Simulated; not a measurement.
The calculation used an electronic-structure code, DFT PBE, scalar-relativistic, plane waves, PAW. All cells share a 420 eV cutoff and Γ-centred k meshes spaced at most about 0.3 Å⁻¹ (about 0.25 or finer for metals, 2π included). No spin polarisation.

All energies are static (0 K, no zero-point motion).

Question: Order these relaxed structures of CuSn3 by energy, lowest first, with the energy over the lowest of them.
A.

```
Cu Sn
1.0
     5.12475    0.00000    0.00000
     0.00000    5.12475    0.00000
     0.00000    0.00000    5.12475
Cu Sn
1 3
Direct
  0.00000 0.00000 0.00000
  0.50000 0.00000 0.00000
  0.00000 0.50000 0.00000
  0.00000 0.00000 0.50000
```

B.

```
Cu Sn
1.0
     5.80872    0.00000    0.00000
     0.00000    5.80872    0.00000
     0.00000    0.00000    5.80872
Cu Sn
2 6
Direct
  0.00000 0.00000 0.00000
  0.50000 0.50000 0.50000
  0.00000 0.50000 0.25000
  0.00000 0.50000 0.75000
  0.25000 0.00000 0.50000
  0.75000 0.00000 0.50000
  0.50000 0.75000 0.00000
  0.50000 0.25000 0.00000
```

C.

```
Cu Sn
1.0
     3.30696    0.00000    0.00000
     0.00000    3.30696    0.00000
     0.00000    0.00000    8.56728
Cu Sn
1 3
Cartesian
  1.6535 1.6535 0.0000
  0.0000 0.0000 6.8427
  0.0000 0.0000 1.7245
  1.6535 1.6535 4.2836
```

D.

```
Cu Sn
1.0
     4.45942    0.00000    0.00000
     0.00000    4.45942    0.00000
     0.00000    0.00000    4.81154
Cu Sn
1 3
Direct
  0.00000 0.00000 0.50000
  0.00000 0.50000 0.00000
  0.50000 0.50000 0.50000
  0.50000 0.00000 0.00000
```

Answer: C (0 meV/atom), D (122 meV/atom), B (187 meV/atom), A (340 meV/atom). Forms: C P4/mmm; D P4/mmm; B A15 type, Pm-3n; A ReO3 type, Pm-3m. Counting all near atoms (those within 1.25 times the shortest distance at each site; a plus sign parts nearer from farther groups; a slash parts the counts of unlike sites): C has Cu 8+4, Sn 12/4+9; D has Cu 12, Sn 12; B has Cu 12, Sn 2+12; A has Cu 6, Sn 2. All come from invented guesses. Even the lowest of the cells shown lies +0.11 eV/atom against the elements.

Cells relaxed within their symmetry can be saddle points. Some candidate types were left out of the draw beforehand, so a known form may be missing.
